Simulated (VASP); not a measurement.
The system is TiO.

```
Ti O
1.0
     3.00943    0.00000    0.00000
    -1.50472    2.60625    0.00000
     0.00000    0.00000    2.93706
Ti O
1 1
Direct
  0.00000 0.00000 0.00000
  0.66667 0.33333 0.50000
```

The cell comes from a database or a generator and needn't be the stable form of this composition.

Base run:

| Quantity | Value |
| --- | --- |
| Program | VASP 6.6.1 |
| Functional | LDA |
| Potentials or basis | VASP PAW LDA potentials, release 64 (Ti_sv, O) |
| Cutoff | 520 eV |
| k mesh | 7 × 7 × 6 |
| Occupations | gaussian, width 0.05 eV |
| Spin | collinear spin, random start |
| Starting moments | [-0.05, 0.0] μB |

Its results: band gap on the k mesh none (metal or under the smearing width); pressure -38.2 GPa; net moment 0.00 μB per cell.

The run is repeated on the same cell with these changes: moments at the start from [-0.05, 0.0] to [-0.26, 0.0]; hubbard terms from none to Ti d U = 4 eV. What comes out?

Band gap on the k mesh none (metal or under the smearing width); pressure -31.0 GPa; net moment 0.00 μB per cell.

Caveats: the pressure on the cell as given is tens of GPa; semilocal functionals often make such compounds metallic where correlation or magnetic order opens a gap, which also shifts bond lengths (some runs).

Wall times with 2 atoms in the input: LDA+U single point, 11 s; LDA single point, 12 s. They ran on one MPI rank of Intel Xeon Platinum 8375C (Ice Lake). Launch command: `mpirun -np 1 vasp_std > vasp.out`. The times give a sense of scale, and aren't a controlled comparison. The hosts were shared with other jobs, which can slow a run.
